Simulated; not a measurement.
These are results of an electronic-structure code, DFT PBE, scalar-relativistic, plane waves, PAW, not measurements. The screen uses 420 eV, coarse Γ-centred meshes (up to 0.6 Å⁻¹ on the start cell), Gaussian smearing of 0.15 eV, tolerances of 0.08 eV/Å and 0.8 GPa and 16 steps at most, with the symmetry of each start kept. No spin polarisation. Energies are free energies per atom, good to about 0.1 eV/atom between metallic cells, end volumes are rough, and groups of ends are read at 0.1 Å.

Two trial cells of SnSe2, not yet relaxed:

A.

Space group I4/mmm (No. 139). a = 3.815 Å, b = 3.815 Å, c = 9.407 Å, α = 90.00°, β = 90.00°, γ = 90.00°
```json
{"atom": "Sn", "site": "2a", "symmetry": "4/mmm", "x": "0.0000", "y": "0.0000", "z": "0.0000"}
{"atom": "Se", "site": "4e", "symmetry": "4mm", "x": "0.5000", "y": "0.5000", "z": "0.1617"}
```

B.

Space group Ibam (No. 72). a = 6.394 Å, b = 10.657 Å, c = 6.394 Å, α = 90.00°, β = 90.00°, γ = 90.00°
```json
{"atom": "Sn", "site": "4a", "symmetry": "222", "x": "0.0000", "y": "0.0000", "z": "0.2500"}
{"atom": "Se", "site": "8j", "symmetry": "..m", "x": "0.2910", "y": "0.6180", "z": "0.5000"}
```

Question: Does the order of the two change on relaxation?

Answer: As given, B is lower by 0.27 eV/atom. Relaxed, B is lower by 0.37 eV/atom, so the order holds. A goes from I4/mmm at 22.8 Å³/atom to I4/mmm at 24.2 Å³/atom and gains 0.05 eV/atom. B goes from Ibam at 36.3 Å³/atom to Ibam at 39.6 Å³/atom and gains 0.16 eV/atom. The closest pair in A goes from Se–Se at 3.04 Å to Se–Se at 2.98 Å. The closest pair in B goes from Sn–Se at 2.43 Å to Sn–Se at 2.58 Å. At the end: counting Se atoms around Sn (those within 1.25 times the shortest such distance or 1.15 times the sum of covalent radii, 1.27 where that leaves under three; a plus sign parts nearer from farther groups), A has Sn 8+2 and B has Sn 4.

Weakly bound directions are ill-defined at this level, which has no dispersion term (I4/mmm, Ibam), and this can change margins and order among such cells.

Timing: of two of the runs behind this (PBE cell relaxation; inputs of 3 to 6 atoms), the shorter took 3.1 s of wall time and the longer 12 s, on one thread of AMD EPYC 9R45 (Zen 5). Launch command: `dft run input.yaml --threads 1 --pin off --max-ram 2560MiB --backend cpu --events-out ev --progress --plain --runs-dir out`. The hosts were shared, and the program was a development build.
